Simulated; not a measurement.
An input:

```yaml
crystal:
  lattice:
    - [2.5689545739, 0.0, 0.0]
    - [0.0, 2.5689545739, 0.0]
    - [0.0, 0.0, 2.5689545739]
  atoms:
    - { symbol: Pt, position: [0.0, 0.0, 0.0] }
hamiltonian:
  xc: r2scan
  pseudopotentials:
    kind: paw
    paw:
      Pt: "pseudopotentials/Pt.paw"
basis:
  ecutwfc: 500
  fft_grid_basis: typed
kpoints:
  mp_grid: { grid: [14, 14, 14], shift: [0, 0, 0] }
magnetization:
  spin_polarized: false
scf:
  occupations: { method: fermi_dirac, width: 0.1 }
  lower_state_search: "off"
output:
  stress: true
```

Terminal output

```
Engine: dft, x86_64-unknown-linux-gnu
Pseudopotentials: kind: paw
Pseudopotential: Pt, paw, valence charge 18, recommended cutoff 500 eV (meta_gga) 
Functional definition: r2SCAN
  parameter k0 = 0.174
  parameter k1 = 0.065
  parameter a1 = 4.9479
  exchange = r2scan_x(k0 = k0, k1 = k1, a1 = a1)
  correlation = r2scan_c
Crystal: 1 atoms, lattice volume = 16.954 Å³
Basis set: ecut = 500 eV, 437 PW (Γ), exchange–correlation on 80×80×80 points (64 copies of the dense FFT grid, shifted against one another)
Bands: 13, of which v1, the nominal top of the filled ones, is band 9 counted from 1 (8 counted from 0)
Symmetry: 48 space group operations
Space group: Pm-3m (ITA 221), of the structure as read, at distance tolerance 2.6e-5 Å
k-points: 120 of 2744
Non-local potential: Pt, projectors of the file, l = 0: 3, l = 1: 2, l = 2: 2, l = 3: 1
PAW form: soft (Blöchl's): semilocal exchange-correlation on the pseudo side does not see the compensation charge
PAW frozen core: Pt, regenerated for the run's functional (the file was generated under x = pbe(κ = 0.804, μ = 0.2195149727645171), c = pbe(β = 0.06672455060314922))
PAW one-centre angular grid: Pt, 590 points (default); XC on 160 Gauss nodes
Initial density: superposition of atomic densities (neutral atoms: chi_scale 0, normalization atom), corrected by the library's trained network
Initial wavefunctions: pseudopotential atomic-orbital guess
Functional: x = r2scan, c = r2scan; τ floored in thin density (d = 2e-4 eV/Å³)
SCF iter   1: F=-12536.339252 eV  HF=-12536.341798 eV  |F-HF|=2.55e-3  |Δ(HF+E_count)|=         —  Δρ=1.35e-2  dr2=2.22e-2  dr2_τ=2.08e-2  ethr=1.77e-3  ⟨swp⟩=4.9  Hψ=8814  notcnv=0
SCF iter   2: F=-12536.347339 eV  HF=-12536.349147 eV  |F-HF|=1.81e-3  |Δ(HF+E_count)|=   7.35e-3  Δρ=6.76e-3  dr2=4.99e-3  dr2_τ=5.88e-4  ethr=1.23e-4  ⟨swp⟩=2.4  Hψ=3492  notcnv=0
SCF iter   3: F=-12536.348841 eV  HF=-12536.348801 eV  |F-HF|=4.04e-5  |Δ(HF+E_count)|=   3.46e-4  Δρ=6.97e-4  dr2=2.93e-5  dr2_τ=1.09e-5  ethr=2.77e-5  ⟨swp⟩=2.1  Hψ=2531  notcnv=0
SCF iter   4: F=-12536.348843 eV  HF=-12536.348842 eV  |F-HF|=1.21e-6  |Δ(HF+E_count)|=   4.08e-5  Δρ=1.04e-4  dr2=7.15e-7  dr2_τ=2.40e-7  ethr=1.63e-7  ⟨swp⟩=2.4  Hψ=2421  notcnv=0
iter 5 did not close the SCF: its close was put off for the readings that it lacked (scf_convergence_deferred on its scf_iter line)
SCF iter   5: F=-12536.348843 eV  HF=-12536.348843 eV  |F-HF|=4.07e-9  |Δ(HF+E_count)|=   1.34e-6  Δρ=1.59e-5  dr2=1.87e-8  dr2_τ=3.60e-9  ethr=3.97e-9  ⟨swp⟩=2.2  Hψ=2511  notcnv=0
SCF iter   6: F=-12536.348843 eV  HF=-12536.348843 eV  |F-HF|=1.98e-10  |Δ(HF+E_count)|=   1.28e-8  Δρ=4.30e-6  dr2=1.97e-9  dr2_τ=3.17e-10  ethr=1.04e-10  ⟨swp⟩=1.8  Hψ=5315  notcnv=0
SCF 1 converged in 6 iterations: F = -12536.348843 eV  dr2 = 1.97e-9
SCF converged after 6 iterations
Free energy (F): -12536.348843 eV
Harris-Foulkes:  -12536.348843 eV  (|F-HF|=1.98e-10)
Internal energy: -12536.306260 eV  (E = F + TS)
E sigma→0 (E₀):  -12536.327552 eV
Entropy (-TS):   -0.042583 eV (-42.583 meV/atom)
Fermi energy:    19.759256 eV
--- Per-component energies (eV) ---
  E_band       = -202.032709
  E_kinetic    = 639.853767
  E_local      = -1713.198709  (includes V_loc(G=0)·N_el)
  E_nonlocal   = 202.546735
  E_hartree    = 642.146334
  E_xc         = -250.441798
  E_vxc        = -337.959941  (∫ρ·V_xc dr)
  E_paw        = -9480.569565  (= ΣΔE_a)
  E_vpaw       = -299.182698  (= ΣTr[D̂ρ^β])
  E_aug_tail   = 0.000164  (compensation charges beyond the density's cutoff)
  E_vtau       = 21.617228  (kinetic-family band-sum trace: ∫τ·v_τ [+ j·A + Jᵃ·Aᵃ] dr)
  E_ewald      = -2576.411695
  E_core_change = -0.231494  (= ΣΔE_core)
  E_smearing   = -0.042583  (= −TS)
  E_closure    = 0.000000  (closes the sum)
  Σ components = -12536.348843   (vs F -12536.348843, Δ=0.00e0)
--- Stress (GPa, compression-positive) ---
        9.505118       0.000000       0.000000
        0.000000       9.505118       0.000000
        0.000000       0.000000       9.505118
  P = ⅓ Tr σ = 9.5051 GPa (95.051 kbar)
```

Command:

```sh
dft run input.yaml --threads 1 --pin off --max-ram 3584MiB --backend cpu --events-out ev --progress --plain --runs-dir out
```

On 1 thread of Intel(R) Xeon(R) Platinum 8259CL CPU @ 2.50GHz (Skylake/Cascade Lake) (shared host) this took about 4.6 s of wall time and 4.5 s of CPU time.
